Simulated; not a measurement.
This log comes from an electronic-structure code, run on Al3BAs4 as one 8-atom ordering (I-42m) on the zincblende lattice. Cell and atoms come from a relaxation with r2SCAN.

Structure:
```xyz
8
Lattice="-2.7366 2.7366 5.4322 2.7366 -2.7366 5.4322 2.7366 2.7366 -5.4322" Properties=species:S:1:pos:R:3 pbc="T T T"
B     0.0000    0.0000    0.0000
As    1.2134    1.2134    1.2511
Al    0.0000    2.7366    2.7161
As    1.5232   -1.5232    4.1811
Al    0.0000    0.0000    5.4322
As    1.5232    1.5232    6.6833
Al    2.7366    0.0000    2.7161
As   -1.5232    1.5232    4.1811
```

Main lines of the log:
```
scf.n_extra_bands = 6 over 36 filled bands (N_el = 72.0): the run solves 42 bands
Pseudopotential: B, paw, valence charge 3, recommended cutoff 420 eV (normal)
Pseudopotential: As, paw, valence charge 15, recommended cutoff 420 eV (normal)
Pseudopotential: Al, paw, valence charge 3, recommended cutoff 420 eV (normal)
Functional definition: PBE
Crystal: 8 atoms, lattice volume = 162.725 Å³
Basis set: ecut = 420 eV, 3139 PW (Γ)
Bands: 42, of which v1, the nominal top of the filled ones, is band 36 counted from 1 (35 counted from 0)
Symmetry: 8 space group operations
Space group: I-42m (ITA 121)
k-points: 30 of 216 (time reversal used)
preconditioner: auto → Resta (q_TF=auto, 2.382 Å⁻¹)  ε∞=5.0  [insulator: Δε(μ)=1.036 eV  σ=0.020 eV  ℏωp=16.5 eV]
SCF 1 converged in 7 iterations: F = -21195.191256 eV  dr2 = 4.19e-8
SCF converged after 7 iterations
Free energy (F): -21195.191256 eV
Fermi energy:    7.908603 eV
--- Forces (eV/Å), atoms counted from 1 ---
  atom   1  B       0.00000      0.00000      0.00000
  atom   2  As    -0.07240    -0.07240    -0.07497
  atom   3  Al      0.00000      0.00000      0.00000
  atom   4  As      0.07240    -0.07240      0.07497
  atom   5  Al      0.00000      0.00000      0.00000
  atom   6  As      0.07240      0.07240    -0.07497
  atom   7  Al      0.00000      0.00000      0.00000
  atom   8  As    -0.07240      0.07240      0.07497
--- Stress (GPa, compression-positive) ---
        1.850093       0.000000       0.000000
        0.000000       1.850093       0.000000
        0.000000       0.000000       1.800673
  P = ⅓ Tr σ = 1.8336 GPa (18.336 kbar)
--- Band table (eV; the first three rows and the last of 30) ---
  k-point 0: bands = […, 3.7139, 4.9927, 4.9927, 7.2750, 7.3770, 7.3770, 8.4259, 8.9258, 9.8802, 10.8072, …]
  k-point 1: bands = […, 4.4580, 4.9520, 5.3600, 5.8184, 6.6592, 7.2829, 8.8725, 10.2546, 10.5677, 10.7211, …]
  k-point 2: bands = […, 5.1338, 5.3846, 5.4378, 5.8128, 6.1477, 6.9370, 9.4231, 10.1472, 10.7030, 10.9462, …]
  k-point 29: bands = […, 4.6648, 5.0779, 5.6208, 5.6208, 6.0895, 6.0895, 8.7350, 8.7350, 9.1673, 9.4849, …]
```

Problem. Reconstruct the input, leaving the band path aside.

Solution.
```yaml
crystal:
  # lattice and atoms as above
kpoints:
  mp_grid: { grid: [6, 6, 6] }
hamiltonian:
  xc: pbe
scf:
  occupations: { method: fermi_dirac, width: 0.02 }
  n_extra_bands: 6
output:
  forces: true
  stress: true
  eigenvalues: true
```
A single point prints forces and stress when the output block asks for them. This is the file that was run; thresholds and some counts can't be read off the log exactly.

Run as `dft run input.yaml --threads 4 --pin off --max-ram 6451MiB --backend cpu --events-out ev --progress --plain --runs-dir out`. Wall time 10 s on 4 threads of Arm Neoverse V2, with other jobs on the host, load about 0.5 per core; peak host memory 0.68 GiB.

Values at 0 K without nuclear motion; spin polarisation is off, and the phase may be a hypothetical one.

The runs are scalar-relativistic, without spin-orbit coupling.
